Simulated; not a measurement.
# Two self-consistent states of PdF2, rutile type

Aim: solve PdF2, rutile type (a structure type of another compound, with these elements put in) from each of its saved states, at one geometry and mesh, and see which is lowest and how they differ.

Method: DFT, r2SCAN, with U_eff = 3.1 eV on Pd d, plane waves, PAW.

## 1. The system as given

It takes space group P4_2/mnm (No. 136, tetragonal). Conventional cell: a = 5.031 Å, b = 5.031 Å, c = 3.307 Å, α = 90.00°, β = 90.00°, γ = 90.00°. Around Pd (site symmetry mmm) lie 6 F at 2.16 Å. F (site symmetry m2m) is surrounded by 3 Pd at 2.16 Å.

Structure file:

```cif
data_structure
_symmetry_space_group_name_H-M 'P 1'
_symmetry_Int_Tables_number 1
_cell_length_a 5.0306
_cell_length_b 5.0306
_cell_length_c 3.3069
_cell_angle_alpha 90.000
_cell_angle_beta 90.000
_cell_angle_gamma 90.000
_cell_volume 83.69
loop_
_atom_site_label
_atom_site_type_symbol
_atom_site_fract_x
_atom_site_fract_y
_atom_site_fract_z
_atom_site_occupancy
Pd1 Pd 0.00000 0.00000 0.00000 1
Pd2 Pd 0.50000 0.50000 0.50000 1
F1 F 0.30400 0.30400 0.00000 1
F2 F 0.69600 0.69600 0.00000 1
F3 F 0.80400 0.19600 0.50000 1
F4 F 0.19600 0.80400 0.50000 1
```

The states: A, Pd1 up, Pd2 down (collinear spin); B, Pd1 up, Pd2 up (collinear spin). Each run reads its own saved solution as saved_state.

## 2. Run from state A

File input.yaml:

```yaml
crystal:
  lattice:
    - [5.03060036, 0.0, 0.0]
    - [0.0, 5.03060036, 0.0]
    - [0.0, 0.0, 3.30687358]
  atoms:
    - { symbol: Pd, position: [0.0, 0.0, 0.0], spin: 2.0 }
    - { symbol: Pd, position: [0.5, 0.5, 0.5], spin: -2.0 }
    - { symbol: F, position: [0.304, 0.304, 0.0] }
    - { symbol: F, position: [0.696, 0.696, 0.0] }
    - { symbol: F, position: [0.804, 0.196, 0.5] }
    - { symbol: F, position: [0.196, 0.804, 0.5] }
kpoints:
  mp_grid: { grid: [5, 5, 7], shift: [0, 0, 0] }
  band_path:
    path:
      - [0.0, 0.0, 0.0]
      - [0.0, 0.5, 0.0]
      - [0.5, 0.5, 0.0]
      - [0.0, 0.0, 0.0]
      - [0.0, 0.0, 0.5]
      - [0.0, 0.5, 0.5]
      - [0.5, 0.5, 0.5]
      - [0.0, 0.0, 0.5]
      - [0.0, 0.5, 0.0]
      - [0.0, 0.5, 0.5]
      - [0.5, 0.5, 0.0]
    npoints: 6
magnetization:
  spin_polarized: true
scf:
  occupations: { method: fermi_dirac, width: 0.0234 }
  lower_state_search: "off"
  max_iter: 200
hamiltonian:
  pseudopotentials: { kind: paw }
  xc: r2scan
  hubbard:
    projectors: all-electron-ortho-atomic
    sites: [{ species: Pd, l: d, u_eff: 3.1 }]
basis:
  ecutwfc: 500
  fft_grid_basis: typed
output:
  forces: true
  stress: true
  eigenvalues: true
  bader: true
  populations: true
  elf: true
  write_potential: true
  volumetric_format: npy
  dos:
    e_range: [-12, 8]
    de: 0.05
    projected: { site_lists: { F: [F], Pd: [Pd] } }
checkpoint:
  read: saved_state
```

## 4. State B: the run

Edit input.yaml of step 2 so:

```diff
@@ -7,3 +7,3 @@
     - { symbol: Pd, position: [0.0, 0.0, 0.0], spin: 2.0 }
-    - { symbol: Pd, position: [0.5, 0.5, 0.5], spin: -2.0 }
+    - { symbol: Pd, position: [0.5, 0.5, 0.5], spin: 2.0 }
     - { symbol: F, position: [0.304, 0.304, 0.0] }
@@ -14,16 +14,2 @@
   mp_grid: { grid: [5, 5, 7], shift: [0, 0, 0] }
-  band_path:
-    path:
-      - [0.0, 0.0, 0.0]
-      - [0.0, 0.5, 0.0]
-      - [0.5, 0.5, 0.0]
-      - [0.0, 0.0, 0.0]
-      - [0.0, 0.0, 0.5]
-      - [0.0, 0.5, 0.5]
-      - [0.5, 0.5, 0.5]
-      - [0.0, 0.0, 0.5]
-      - [0.0, 0.5, 0.0]
-      - [0.0, 0.5, 0.5]
-      - [0.5, 0.5, 0.0]
-    npoints: 6
 magnetization:
```

(Steps that only read results are left out.)

**Question.** What will these runs give? Wanted: for each run, free energy; largest site moment; size of the net moment; gap; pressure; largest force.

**Answer**, as computed:

| state | free energy (meV/atom) | largest site moment (μB) | size of the net moment (μB/cell) | gap (eV) | pressure (GPa) | largest force (eV/Å) | SCF cycles |
| --- | --- | --- | --- | --- | --- | --- | --- |
| A | 0.0 | 1.45 | 0.00 | 2.89 | 2.3 | 0.14 | 11 |
| B | 25.9 | 1.49 | 4.00 | 1.80 | 3.1 | 0.06 | 12 |

What this shows: State A lies lowest, 25.9 meV per atom under state B. Gaps that take in a band path and gaps read on the mesh alone aren't sampled alike. At the same volume their pressures differ by 0.8 GPa. Every run converged, so convergence alone does not show that a state is the lowest.

Of two timed runs behind this (inputs of 6 atoms), the shorter needed 85 s of wall time and the longer 2 min, on one thread (processor not recorded). The program was a development build.
